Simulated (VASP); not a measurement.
# Au: surface energy

Au, slab, 15 atoms in the cell. PBEsol; PAW potentials Au (PBE set).

Crystal: Au, Fm-3m; Vacuum (Å): 20; k-point spacing in the plane (1/Å): 0.12; Face: (1 1 0); Atomic planes: 15; Starting cell: bulk cell relaxed first with the same functional.

## Input

INCAR.step1:
```
SYSTEM = Au
  ALGO = Normal
  EDIFF = 1E-7
  ENCUT = 410
  GGA = PS
  ISMEAR = 1
  KPAR = 8
  LASPH = .True.
  LCHARG = .False.
  LREAL = .False.
  LWAVE = .False.
  NELM = 120
  PREC = Accurate
  SIGMA = 0.05
```

INCAR.step2, as INCAR.step1 but for:
```
+ DIPOL = 0.5 0.5 0.5
+ IDIPOL = 3
+ LDIPOL = .True.
+ LVACPOTAV = .True.
+ LVHAR = .True.
```

KPOINTS.step1:
```
Automatic mesh
0
Gamma
  19 13 37
  0 0 0
```

KPOINTS.step2:
```
Automatic mesh
0
Gamma
  19 13 1
  0 0 0
```

POSCAR.step1:
```
Au
1.0
    2.8811907892      0.0000000000      0.0000000000
    0.0000000000      4.0746190899      0.0000000000
    1.4405953946      2.0373095450      1.4405953946
Au
1
Direct
    0.0000000000      0.0000000000      0.0000000000
```

POSCAR.step2:
```
Au
1.0
    2.8811907892      0.0000000000      0.0000000000
    0.0000000000      4.0746190899      0.0000000000
    0.0000000000      0.0000000000     40.1683355261
Au
15
Direct
    0.2500000000      0.2500000000      0.2489523120
    0.7500000000      0.7500000000      0.2848162675
    0.2500000000      0.2500000000      0.3206802229
    0.7500000000      0.7500000000      0.3565441784
    0.2500000000      0.2500000000      0.3924081338
    0.7500000000      0.7500000000      0.4282720892
    0.2500000000      0.2500000000      0.4641360446
    0.7500000000      0.7500000000      0.5000000000
    0.2500000000      0.2500000000      0.5358639554
    0.7500000000      0.7500000000      0.5717279108
    0.2500000000      0.2500000000      0.6075918662
    0.7500000000      0.7500000000      0.6434558216
    0.2500000000      0.2500000000      0.6793197771
    0.7500000000      0.7500000000      0.7151837325
    0.2500000000      0.2500000000      0.7510476880
```

Commands (each step's output is kept before the next begins):
```
cat potpaw_PBE.64/Au/POTCAR > POTCAR
cp INCAR.step1 INCAR
cp KPOINTS.step1 KPOINTS
cp POSCAR.step1 POSCAR
mpirun -np 8 vasp_std > vasp.out
rm WAVECAR CHG
cp INCAR.step2 INCAR
cp KPOINTS.step2 KPOINTS
cp POSCAR.step2 POSCAR
mpirun -np 8 vasp_std > vasp.out
```

## Result

- Surface energy, atoms not relaxed (J/m²): 1.28
- Work function, upper and lower face (eV): 5.02, 5.02

Work function: 5.02 eV on both faces.

Limits: The atoms keep their starting positions, so the number serves for convergence, not as the relaxed result.

VASP 6.6.1 took 1161 s on 8 cores (Intel Xeon 6975P-C (Granite Rapids)), a shared host.
